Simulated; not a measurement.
input.yaml

```yaml
crystal:
  lattice:
    - [0.0, 2.3420821023, 2.3420821023]
    - [2.3420821023, 0.0, 2.3420821023]
    - [2.3420821023, 2.3420821023, 0.0]
  atoms:
    - { symbol: Ce, position: [0.0, 0.0, 0.0] }
hamiltonian:
  xc: revpbe
  pseudopotentials:
    kind: paw
    paw:
      Ce: "pseudopotentials/Ce.paw"
basis:
  ecutwfc: 420
  fft_grid_basis: typed
kpoints:
  mp_grid: { grid: [15, 15, 15], shift: [0, 0, 0] }
magnetization:
  spin_polarized: false
scf:
  occupations: { method: fermi_dirac, width: 0.1 }
output:
  stress: true
```

Output

```
band count auto-derived: 16 (N_el = 12.0; filled up to band 6; 10 by the electrons, moments and atoms)
Engine: dft, x86_64-unknown-linux-gnu
Pseudopotentials: kind: paw
Pseudopotential: Ce, paw, valence charge 12, recommended cutoff 420 eV (normal) 
Functional definition: revPBE
  parameter kappa = 1.245
  parameter beta = 0.06672455060314922
  exchange = pbe_x(kappa = kappa, mu = beta*pi^2/3)
  correlation = pbe_c(beta = beta)
Crystal: 1 atoms, lattice volume = 25.694 Å³
Basis set: ecut = 420 eV, 531 PW (Γ)
Bands: 16, of which v1, the nominal top of the filled ones, is band 6 counted from 1 (5 counted from 0)
Symmetry: 48 space group operations
Space group: Fm-3m (ITA 225), of the structure as read, at distance tolerance 3.0e-5 Å
k-points: 120 of 3375
Non-local potential: Ce, projectors of the file, l = 0: 3, l = 1: 2, l = 2: 2, l = 3: 3
PAW form: soft (Blöchl's): semilocal exchange-correlation on the pseudo side does not see the compensation charge
PAW frozen core: Ce, regenerated for the run's functional, and the local potential with it (the file was generated under x = pbe(κ = 0.804, μ = 0.2195149727645171), c = pbe(β = 0.06672455060314922))
PAW one-centre angular grid: Ce, 590 points (default); XC on 64 Gauss nodes
Initial density: superposition of atomic densities (neutral atoms: chi_scale 0, normalization atom), corrected by the library's trained network
Initial wavefunctions: pseudopotential atomic-orbital guess
Functional: x = revpbe(κ = 1.245, μ = 0.2195149727645171), c = pbe(β = 0.06672455060314922)
SCF iter   1: F=—  HF=-6582.529267 eV  |F-HF|=—  |Δ(HF+E_count)|=         —  Δρ=1.07e-2  dr2=1.82e-2  ethr=1.77e-3  ⟨swp⟩=5.7  Hψ=10974  notcnv=0
SCF iter   2: F=—  HF=-6582.533184 eV  |F-HF|=—  |Δ(HF+E_count)|=   3.92e-3  Δρ=6.86e-3  dr2=8.27e-3  ethr=1.52e-4  ⟨swp⟩=1.0  Hψ=2884  notcnv=0
SCF iter   3: F=—  HF=-6582.534637 eV  |F-HF|=—  |Δ(HF+E_count)|=   1.45e-3  Δρ=6.29e-4  dr2=1.05e-4  ethr=6.89e-5  ⟨swp⟩=2.0  Hψ=2102  notcnv=0
SCF iter   4: F=—  HF=-6582.534620 eV  |F-HF|=—  |Δ(HF+E_count)|=   1.71e-5  Δρ=3.53e-5  dr2=3.47e-7  ethr=8.76e-7  ⟨swp⟩=1.9  Hψ=2174  notcnv=0
SCF iter   5: F=—  HF=-6582.534619 eV  |F-HF|=—  |Δ(HF+E_count)|=   1.08e-6  Δρ=2.64e-5  dr2=1.45e-7  ethr=2.89e-9  ⟨swp⟩=2.1  Hψ=3184  notcnv=0
SCF iter   6: F=-6582.534619 eV  HF=-6582.534619 eV  |F-HF|=5.16e-10  |Δ(HF+E_count)|=   3.53e-9  Δρ=4.72e-6  dr2=2.81e-9  ethr=8.33e-10  ⟨swp⟩=4.8  Hψ=5275  notcnv=0
SCF 1 converged in 6 iterations: F = -6582.534619 eV  dr2 = 2.81e-9
SCF converged after 6 iterations
Free energy (F): -6582.534619 eV
Harris-Foulkes:  -6582.534619 eV  (|F-HF|=5.16e-10)
Internal energy: -6582.446096 eV  (E = F + TS)
E sigma→0 (E₀):  -6582.490358 eV
Entropy (-TS):   -0.088523 eV (-88.523 meV/atom)
Fermi energy:    16.985558 eV
--- Per-component energies (eV) ---
  E_band       = 28.373883
  E_kinetic    = 374.764664
  E_local      = -290.507086  (includes V_loc(G=0)·N_el)
  E_nonlocal   = -41.513505
  E_hartree    = 99.834768
  E_xc         = -224.806884
  E_vxc        = -249.799357  (∫ρ·V_xc dr)
  E_paw        = -5485.371646  (= ΣΔE_a)
  E_vpaw       = 35.759167  (= ΣTr[D̂ρ^β])
  E_aug_tail   = 0.000000  (compensation charges beyond the density's cutoff)
  E_ewald      = -1014.795332
  E_core_change = -0.051075  (= ΣΔE_core)
  E_smearing   = -0.088523  (= −TS)
  E_closure    = -0.000000  (closes the sum)
  Σ components = -6582.534619   (vs F -6582.534619, Δ=0.00e0)
--- Stress (GPa, compression-positive) ---
        2.987425       0.000000      -0.000000
       -0.000000       2.987425       0.000000
        0.000000       0.000000       2.987425
  P = ⅓ Tr σ = 2.9874 GPa (29.874 kbar)
```

Open f shells have many self-consistent states, so the state found may not be the lowest.

Cost: the revPBE equation of state behind this took 1.2 s on 4 threads (processor not recorded). The program was a development build.
